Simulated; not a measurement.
System: EuCl$_{2}$, 6 atoms in the cell.

```
Eu Cl
1.0
     4.92146    0.00000    0.00000
     0.00000    4.92146    0.00000
     0.00000    0.00000    6.96000
Eu Cl
2 4
Direct
  0.00000 0.00000 0.00000
  0.50000 0.50000 0.50000
  0.00000 0.50000 0.25000
  0.50000 0.00000 0.25000
  0.00000 0.50000 0.75000
  0.50000 0.00000 0.75000
```

The calculation used PBE, plane waves, PAW datasets (generated hard set) (development build).

Cutoff 700 eV; k-mesh 4×4×3 Γ-centred; Fermi–Dirac smearing of 0.05 eV; starting moments Eu1 7, Eu2 -7 μB; no spin–orbit coupling.

Q: How large is the gap on this mesh, is it direct, and where do the band edges lie (fractions of the reciprocal vectors of this cell)?

A: 1.23 eV, indirect from (-0.500, -0.500, 0.000) to (0.000, 0.000, 0.000); the smallest direct gap is 1.26 eV.

Q: List the levels near the gap for spin up at (0.000, 0.000, 0.000), (0.000, 0.250, 0.000), (0.000, 0.250, 0.333), (0.250, 0.250, 0.333), (-0.500, -0.500, 0.000), in eV from the top of the valence band (v1 is the highest filled band, c1 the lowest empty one).

A: 
```json
{"k": "(0.000, 0.000, 0.000)", "v4": "-0.08", "v3": "-0.08", "v2": "-0.08", "v1": "-0.04", "c1": "1.23", "c2": "1.40", "c3": "1.81"}
{"k": "(0.000, 0.250, 0.000)", "v4": "-0.12", "v3": "-0.10", "v2": "-0.08", "v1": "-0.04", "c1": "1.68", "c2": "2.10", "c3": "2.13"}
{"k": "(0.000, 0.250, 0.333)", "v4": "-0.11", "v3": "-0.11", "v2": "-0.08", "v1": "-0.05", "c1": "1.89", "c2": "2.17", "c3": "2.45"}
{"k": "(0.250, 0.250, 0.333)", "v4": "-0.12", "v3": "-0.12", "v2": "-0.11", "v1": "-0.05", "c1": "1.96", "c2": "2.13", "c3": "2.39"}
{"k": "(-0.500, -0.500, 0.000)", "v4": "-0.12", "v3": "-0.12", "v2": "-0.10", "v1": "0.00", "c1": "1.30", "c2": "1.39", "c3": "2.79"}
```

Q: List the levels near the gap for spin down at (0.000, 0.000, 0.000), (0.000, 0.250, 0.000), (0.000, 0.250, 0.333), (0.250, 0.250, 0.333), (-0.500, -0.500, 0.000), in eV from the top of the valence band (v1 is the highest filled band, c1 the lowest empty one).

A: 
```tsv
k	v4	v3	v2	v1	c1	c2	c3
(0.000, 0.000, 0.000)	-0.08	-0.08	-0.08	-0.04	1.23	1.40	1.81
(0.000, 0.250, 0.000)	-0.12	-0.10	-0.08	-0.04	1.68	2.10	2.13
(0.000, 0.250, 0.333)	-0.11	-0.11	-0.08	-0.05	1.89	2.17	2.45
(0.250, 0.250, 0.333)	-0.12	-0.12	-0.11	-0.05	1.96	2.13	2.39
(-0.500, -0.500, 0.000)	-0.12	-0.12	-0.10	0.00	1.30	1.39	2.79
```

A gap read on the mesh is an upper bound of this method's gap, since the mesh can miss a band edge. The cell is a model and need not be the structure known for this compound. The k-mesh is modest, so these values aren't fully converged in k. Spin–orbit coupling is left out; with heavy elements it can shift the gap and split levels by tenths of an eV. With an open f shell the self-consistent state may not be the lowest one. Semilocal functionals give gaps that mostly lie well below measured ones.
